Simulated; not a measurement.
The elements of this relaxed trial crystal are hidden behind letters.

```
lattice vectors (Å)
   4.0015    0.0000    0.0000
  -2.0008    3.4654    0.0000
   0.0000    0.0000    8.8377
fractional positions
X 0.0000 0.0000 0.0000
Z 0.0000 0.0000 0.5000
Q 0.3333 0.6667 0.0000
Q 0.6667 0.3333 0.0000
Q 0.0000 0.0000 0.2417
Q 0.0000 0.0000 0.7583
```

All numbers below come from DFT PBE, scalar-relativistic, plane waves, PAW, and for the lanthanide a 4f-in-core norm-conserving potential. Plane waves to 690 eV, a 12×12×4 mesh through Γ for the 6-atom cell and 0.02 eV Gaussian smearing; no spin polarisation.

```
Space group                                : P6/mmm (No. 191)
Conventional cell                          : a = 4.002 Å, c = 8.838 Å
Volume per atom                            : 20.43 Å³
Density                                    : 4.87 g/cm³
Energy over the elements                   : −3.158 eV/atom
Gap on the 12×12×4 mesh of the 6-atom cell : 0.75 eV
```

Energies are uncorrected and count from the elements' standard states at the same level.

Question: X is a lanthanide, Z is a p-block element of period 5 and Q is a p-block element of period 2. Which elements are they?

Answer: X = Tm, Z = In, Q = F, so the formula is TmInF4. Density times volume gives a mean mass of 4.87 × 20.43/1.6605 = 59.9 u per atom, and this set has 60.0 u. Tm has 2 F at 2.14 Å and 6 F at 2.31 Å; In is surrounded by 2 F at 2.28 Å; around F on a site of symmetry -6m2 lie 3 F at 2.31 Å and 3 Tm at 2.31 Å; 1 more site not described. Other sets within the hints have nearly the same mass, so mass alone doesn't settle it; this one was computed.

Kohn–Sham gaps at this level usually fall short of measured ones. Symmetry constrained the relaxation, so the result can be a saddle point. Another cell of the same search, in C2, lies 150 meV/atom lower, so this cell isn't the stable form at this level.

The lanthanide is trivalent by construction, without f bands, f moments or other valences. The reference runs of the other elements, and any phases without the lanthanide, used 420 eV, which shifts energies against them by under 10 meV/atom. The lanthanide's reference is the lowest of its hcp, dhcp and fcc cells.

Timing: 3 of the runs behind this (PBE cell relaxation; inputs of 6 atoms) took 31 s to 8.7 min of wall time each, on one thread of Arm Neoverse V1. Launch command: `dft run input.yaml --threads 1 --pin off --max-ram 2816MiB --backend cpu --events-out ev --progress --plain --runs-dir out`. The hosts were shared, and the program was a development build.
